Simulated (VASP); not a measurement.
# MoS2 in VASP: single point with PBEsol+D4

Aim: the single point of MoS2 with PBEsol+D4.

Everything below comes from runs of VASP 6.6.1. Logs are shortened: lines on timing, memory, paths and dates and some standing lists are left out, and cuts for length are marked.

## Step 1: The structure

The cell holds a slab with vacuum, 3 atoms: a = 3.125 Å, b = 3.125 Å, c = 27.614 Å, α = 90.00°, β = 90.00°, γ = 120.00°.

The cell was built by a generator and needn't be a form met in nature.

## Step 2: Single point, PBEsol+D4

INCAR reads:

```
ALGO     = Fast           # electronic algorithm
DIPOL    = 0.5 0.5 0.660
EDIFF    = 1E-7           # SCF threshold, eV
ENCUT    = 520            # plane-wave cutoff, eV
GGA      = PS             # functional
IDIPOL   = 3            
ISIF     = 2              # what is computed and relaxed
ISMEAR   = 0              # smearing method
IVDW     = 13             # dispersion correction
LASPH    = T              # aspherical terms in the spheres
LCHARG   = F              # write CHGCAR
LDIPOL   = T            
LREAL    = F              # projectors in reciprocal space
LWAVE    = F              # write WAVECAR
NBANDS   = 20             # bands
NELM     = 100            # most SCF steps
PREC     = Accurate       # precision mode
SIGMA    = 0.04           # smearing width, eV
```

KPOINTS reads:

```
k-points
0
Gamma
  18 18 1
```

POSCAR reads:

```
MoS2
1.0
    3.1251708047      0.0000000000      0.0000000000
   -1.5625854024      2.7064773081      0.0000000000
    0.0000000000      0.0000000000     27.6140224765
S Mo
2 1
Direct
    0.6666666667      0.3333333333      0.6015458961
    0.6666666667      0.3333333333      0.7179839918
    0.3333333333      0.6666666667      0.6618635212
```

Potentials or basis: VASP PAW PBE potentials, release 64 (S, Mo_sv).

Run with:

```sh
$ cat potpaw_PBE.64/S/POTCAR potpaw_PBE.64/Mo_sv/POTCAR > POTCAR
$ mpirun -np 1 vasp_std > vasp.out
```

OUTCAR:

```text
EDIFF = 1E-7
   ENCUT = 520
   GGA = PS
   ISIF = 2
   ISMEAR = 0
   IVDW = 13
   LASPH = T
   LREAL = F
   NELM = 100
   PREC = Accurate

 ion  position               nearest neighbor table
   1  0.667  0.333  0.602-   3 2.46   3 2.46   3 2.46
   2  0.667  0.333  0.718-   3 2.38   3 2.38   3 2.38
   3  0.333  0.667  0.662-   2 2.38   2 2.38   2 2.38   1 2.46   1 2.46   1 2.46

  LATTYP: Found a hexagonal cell.
 ALAT       =     3.1251708047
 C/A-ratio  =     8.8360042385

  Lattice vectors:

 A1 = (   3.1251708047,   0.0000000000,   0.0000000000)
 A2 = (  -1.5625854024,   2.7064773081,   0.0000000000)
 A3 = (   0.0000000000,   0.0000000000,  27.6140224765)

Analysis of symmetry for initial positions (statically):
=====================================================================
 Subroutine PRICEL returns:
 Original cell was already a primitive cell.

 Routine SETGRP: Setting up the symmetry group for a
 hexagonal supercell.

 Subroutine GETGRP returns: Found  6 space group operations
 (whereof  6 operations were pure point group operations)
 out of a pool of 24 trial point group operations.

The static configuration has the point symmetry C_3v.

Analysis of symmetry for dynamics (positions and initial velocities):
=====================================================================
 Subroutine PRICEL returns:
 Original cell was already a primitive cell.

 Routine SETGRP: Setting up the symmetry group for a
 hexagonal supercell.

 Subroutine GETGRP returns: Found  6 space group operations
 (whereof  6 operations were pure point group operations)
 out of a pool of 24 trial point group operations.

The dynamic configuration has the point symmetry C_3v.

 Subroutine INISYM returns: Found  6 space group operations
 (whereof  6 operations are pure point group operations),
 and found     1 'primitive' translations

----------------------------------------------------------------------------------------

                                     Primitive cell

  volume of cell :     233.5650

  direct lattice vectors                    reciprocal lattice vectors
     3.125170805  0.000000000  0.000000000     0.319982511  0.184741989  0.000000000
    -1.562585402  2.706477308  0.000000000     0.000000000  0.369483977  0.000000000
     0.000000000  0.000000000 27.614022477     0.000000000  0.000000000  0.036213485

  length of vectors
     3.125170805  3.125170805 27.614022477     0.369483977  0.369483977  0.036213485

  position of ions in fractional coordinates (direct lattice)
     0.666666667  0.333333333  0.601545896
     0.666666667  0.333333333  0.717983992
     0.333333333  0.666666667  0.661863521

  ion indices of the primitive-cell ions
   primitive index   ion index
                 1           1
                 2           2
                 3           3

----------------------------------------------------------------------------------------

 KPOINTS: k-points

Automatic generation of k-mesh.
 Grid dimensions read from file:
 generate k-points for:   18   18    1

 Generating k-lattice:

  Cartesian coordinates                     Fractional coordinates (reciprocal lattice)
     0.017776806  0.010263444  0.000000000     0.055555556  0.000000000  0.000000000
     0.000000000  0.020526888  0.000000000     0.000000000  0.055555556  0.000000000
     0.000000000  0.000000000  0.036213485     0.000000000  0.000000000  1.000000000

  Length of vectors
     0.020526888  0.020526888  0.036213485

  Shift w.r.t. Gamma in fractional coordinates (k-lattice)
     0.000000000  0.000000000  0.000000000

 Subroutine IBZKPT returns following result:
 ===========================================

 Found     37 irreducible k-points:

 Following reciprocal coordinates:
            Coordinates               Weight
  0.000000  0.000000  0.000000      1.000000
  0.055556 -0.000000  0.000000      6.000000
  0.111111 -0.000000  0.000000      6.000000
  0.166667 -0.000000  0.000000      6.000000
  0.222222  0.000000  0.000000      6.000000
  0.277778 -0.000000  0.000000      6.000000
[... 16 lines left out ...]
  0.333333  0.111111  0.000000     12.000000
  0.388889  0.111111  0.000000     12.000000
 [... further k-points ...]
   k-points           NKPTS =     37   k-points in BZ     NKDIM =     37   number of bands    NBANDS=     20
   number of dos      NEDOS =    301   number of ions     NIONS =      3
   total plane-waves  NPLWV = 120960
   dimension x,y,z NGX =    24 NGY =   24 NGZ =  210
   dimension x,y,z NGXF=    48 NGYF=   48 NGZF=  420
   ions per type =               2   1
   NGX,Y,Z   is equivalent  to a cutoff of  12.77, 12.77, 12.64 a.u.
   NGXF,Y,Z  is equivalent  to a cutoff of  25.53, 25.53, 25.29 a.u.
 SYSTEM =  unknown system
   PREC   = accura    normal or accurate (medium, high low for compatibility)
   ISTART =      0    job   : 0-new  1-cont  2-samecut
   ICHARG =      2    charge: 1-file 2-atom 10-const
   ISPIN  =      1    spin polarized calculation?
   LNONCOLLINEAR =      F non collinear calculations
   LSORBIT =      F    spin-orbit coupling
   LASPH  =      T    aspherical Exc in radial PAW
   ENCUT  =  520.0 eV  38.22 Ry    6.18 a.u.   5.81  5.81 51.34*2*pi/ulx,y,z
   NELM   =    100;   NELMIN=  2; NELMDL= -5     # of ELM steps
   EDIFF  = 0.1E-06   stopping-criterion for ELM
   LREAL  =      F    real-space projection
   EDIFFG = 0.1E-05   stopping-criterion for IOM
   NSW    =      0    number of steps for IOM
   IBRION =     -1    ionic relax: 0-MD 1-quasi-New 2-CG
   NFREE  =      0    steps in history (QN), initial steepest desc. (CG)
   ISIF   =      2    stress and relaxation
   ISYM   =      2    0-nonsym 1-usesym 2-fastsym
   POTIM  = 0.5000    time-step for ionic-motion
   TEBEG  =    0.0;   TEEND  =   0.0 temperature during run
   PSTRESS=    0.0 pullay stress
   NELECT =      26.0000    total number of electrons
   NUPDOWN=      -1.0000    fix difference up-down
   EMIN   =  10.00;   EMAX   =-10.00  energy-range for DOS
   EFERMI =   0.00;   METHOD = LEGACY
   ISMEAR =     0;   SIGMA  =   0.04  broadening in eV -4-tet -1-fermi 0-gaus
   EFERMI_NEDOS =   21; number of points for ismear=-14 and -15
   IALGO  =     68    algorithm
   IMIX   =      4    mixing-type and parameters
     AMIX     =   0.40;   BMIX     =  1.00
     AMIX_MAG =   1.60;   BMIX_MAG =  1.00
  volume/ion in A,a.u.               =      77.86       525.39
  Fermi-wavevector in a.u.,A,eV,Ry     =   0.787523  1.488203  8.438235  0.620193
  Thomas-Fermi vector in A             =   1.892281
   LORBIT       =      0    0 simple, 1 ext, 2 COOP (PROOUT), +10 PAW based schemes
   GGA     = PS    functional components
   LHFCALC =     F    Hartree Fock is set to
   AEXX    =    0.0000 exact exchange contribution
   IVDW    =    13    specifies the selected vdW correction
   LEPSILON=     F    determine dielectric tensor
   LRPA    =     F    only Hartree local field effects (RPA)
 non-spin polarized calculation
 RMM-DIIS sequential band-by-band and
 Gauss-broadening in eV      SIGMA  =   0.04
  energy-cutoff  :      520.00
  volume of cell :      233.57
 maximum number of plane-waves:      6332
 NGX is ok and might be reduce to    24
   NGX = 11   NGY = 11   NGZ =103

 dipolmoment           0.000000      0.000000     -0.005884 electrons x Angstroem

 number of electron      25.9999999 magnetization

 dipolmoment           0.000000      0.000000      0.003253 electrons x Angstroem

 Free energy of the ion-electron system (eV)
  ---------------------------------------------------
  ext. energy  EPLUGINS =         0.00000000
  ---------------------------------------------------
  free energy    TOTEN  =       -23.33874371 eV

  energy without entropy =      -23.33874371  energy(sigma->0) =      -23.33874371

 E-fermi :  -2.6925     XC(G=0):  -2.8543

 val. band max:       -2.9656196897   @ k =   0.3333   0.3333   0.0000
 cond. band min:      -1.2440462876   @ k =   0.1667   0.1667   0.0000
 fundamental gap:      1.7215734021
 Fermi energy:        -2.6925011698

 k-point     1 :       0.0000    0.0000    0.0000
  band No.  band energies     occupation
      1     -63.7005      2.00000
      2     -37.9084      2.00000
      3     -37.6181      2.00000
      4     -37.6181      2.00000
      5     -17.1298      2.00000
      6     -15.9157      2.00000
[... 12 lines left out ...]
     19       2.6162      0.00000
     20       3.4673      0.00000

 k-point     2 :       0.0556   -0.0000    0.0000
  band No.  band energies     occupation
      1     -63.6991      2.00000
      2     -37.9058      2.00000
      3     -37.6319      2.00000
      4     -37.6213      2.00000
      5     -17.0806      2.00000
      6     -15.8926      2.00000
[... 12 lines left out ...]
     19       2.6814      0.00000
     20       3.7153      0.00000

 k-point     3 :       0.1111   -0.0000    0.0000
  band No.  band energies     occupation
      1     -63.6950      2.00000
      2     -37.8981      2.00000
      3     -37.6713      2.00000
      4     -37.6302      2.00000
      5     -16.9361      2.00000
      6     -15.8248      2.00000
[... 12 lines left out ...]
     19       2.8716      0.00000
     20       4.3068      0.00000

 k-point     4 :       0.1667   -0.0000    0.0000
  band No.  band energies     occupation
      1     -63.6887      2.00000
      2     -37.8864      2.00000
      3     -37.7312      2.00000
      4     -37.6439      2.00000
      5     -16.7061      2.00000
      6     -15.7166      2.00000
[... 429 lines left out ...]
 k-point    23 :       0.3333    0.1111    0.0000
  band No.  band energies     occupation
      1     -63.6569      2.00000
      2     -37.9999      2.00000
      3     -37.8266      2.00000
      4     -37.7383      2.00000
      5     -15.3305      2.00000
      6     -15.0303      2.00000
[... 12 lines left out ...]
     19       5.0914      0.00000
     20       5.2299      0.00000

 k-point    24 :       0.3889    0.1111    0.0000
  band No.  band energies     occupation
      1     -63.6530      2.00000
      2     -38.0321      2.00000
      3     -37.8193      2.00000
      4     -37.7495      2.00000
      5     -15.1446      2.00000
      6     -14.8981      2.00000
[... 12 lines left out ...]
     19       5.4391      0.00000
     20       5.6210      0.00000

 [... further k-points ...]

------------------------ aborting loop because EDIFF is reached ----------------------------------------

 vacuum level on the upper side and lower side of the slab       (xc-potential included)         0.027        -0.041

  DFT-D4 for vdW energy calculation

  Edisp (eV):   -0.50978

  FORCE on cell =-STRESS in cart. coord.  units (eV):
  Direction    XX          YY          ZZ          XY          YZ          ZX
  --------------------------------------------------------------------------------------
  -------------------------------------------------------------------------------------
  Total      -0.82946    -0.82946    -2.67287     0.00000     0.00000    -0.00000
  in kB      -5.68980    -5.68980   -18.33497     0.00000     0.00000    -0.00000
  external pressure =       -9.90 kB  Pullay stress =        0.00 kB

 VOLUME and BASIS-vectors are now :
 -----------------------------------------------------------------------------
  energy-cutoff  :      520.00
  volume of cell :      233.57
      direct lattice vectors                 reciprocal lattice vectors
     3.125170805  0.000000000  0.000000000     0.319982511  0.184741989  0.000000000
    -1.562585402  2.706477308  0.000000000     0.000000000  0.369483977  0.000000000
     0.000000000  0.000000000 27.614022477     0.000000000  0.000000000  0.036213485

 POSITION                                       TOTAL-FORCE (eV/Angst)
 -----------------------------------------------------------------------------------
      1.56259      0.90216     16.61110        -0.000000      0.000000      1.621424
      1.56259      0.90216     19.82643         0.000000     -0.000000      0.027560
     -0.00000      1.80432     18.27671        -0.000000      0.000000     -1.648984
 -----------------------------------------------------------------------------------
    total drift:                                0.000000     -0.000000      0.000294

  FREE ENERGIE OF THE ION-ELECTRON SYSTEM (eV)
  ---------------------------------------------------
  free  energy   TOTEN  =       -23.8485236360 eV

  energy  without entropy=      -23.8485236360  energy(sigma->0) =      -23.84852364

 vacuum level on the upper side and lower side of the slab         2.924         2.855
```

It took 3.2 min on 1 thread of Intel Xeon Platinum 8488C (Sapphire Rapids), shared host; peak memory 0.44 GiB.

Results:

| Property | Result |
| --- | --- |
| Free energy | -23.8485 eV |
| Largest force | 1.649 eV/Å |
| Band gap on the k mesh | 1.72 eV, indirect (least direct gap 1.94 eV) |
| Dispersion energy per atom | -0.170 eV |

Forces in eV/Å, atoms in the order of the input:
```
S    0.000  0.000  1.621
S    0.000  0.000  0.028
Mo   0.000  0.000 -1.649
```

Levels at points of the mesh, in eV from the valence-band top:
```tsv
k point	band 9	band 10	band 11	band 12	band 13	band 14	band 15	band 16	band 17	band 18
(0.00, 0.00, 0.00)	-2.42	-2.09	-1.21	-1.21	-0.27	2.78	2.78	3.17	3.17	5.42
(0.50, 0.00, 0.00)	-4.12	-3.04	-2.10	-0.72	-0.69	2.48	2.87	3.81	4.29	6.18
```

Caveat: the PAW data sets were made with another functional, which shifts forces and pressure a little.
